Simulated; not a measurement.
A relaxed cell of CuSn3 is given with its symmetry left out. The cell was found from a structure generator's guess, not taken from experiment.

Theory: DFT PBE, scalar-relativistic, plane waves, PAW. Cutoff 420 eV, Γ-centred mesh, Gaussian smearing, no spin polarisation.

```yaml
crystal:
  lattice:
    - [3.30696, 0.00000, 0.00000]
    - [0.00000, 3.30696, 0.00000]
    - [0.00000, 0.00000, 8.56728]
  atoms:
    - { symbol: Cu, position: [0.50000, 0.50000, 0.00000] }
    - { symbol: Sn, position: [0.00000, 0.00000, 0.79871] }
    - { symbol: Sn, position: [0.00000, 0.00000, 0.20129] }
    - { symbol: Sn, position: [0.50000, 0.50000, 0.50000] }
```

The zero of energy is the elements' standard structures at the same level; no fitted shifts are applied. The references include grey tin.

(1) Find its symmetry and describe it.

(2) What is its formation energy per atom?

(3) Is it a metal?

## Answers

(1) P4/mmm (No. 123). Conventional cell: a = 3.307 Å, c = 8.567 Å. Around Cu lie 8 Sn at 2.91 Å and 4 Cu at 3.31 Å; Sn on a site of symmetry 4mm has 4 Cu at 2.91 Å and 9 Sn at 3.31–3.47 Å; around Sn on a site of symmetry 4/mmm lie 12 Sn at 3.31–3.47 Å.

(2) +0.11 eV/atom. The separate elements lie lower, so it is unstable against them.

(3) Yes, bands cross the Fermi level on the 14×14×6 mesh.

The last run used a 14×14×6 mesh (in the run's order of axes) for its 4-atom cell and Gaussian smearing of 0.10 eV. A structure relaxed within its symmetry needn't be a true minimum.

Wall times with 4 atoms in the input, where recorded: PBE single point, 4.2 s; PBE cell relaxation (2 runs), 30 s to 4.2 min each. They ran on one thread of Intel Xeon Platinum 8259CL (Skylake/Cascade Lake). Launch command: `dft run input.yaml --threads 1 --pin off --max-ram 2560MiB --backend cpu --events-out ev --progress --plain --runs-dir out`. Each time covers all that its run computed. The hosts were shared with other jobs. The program was a development build.
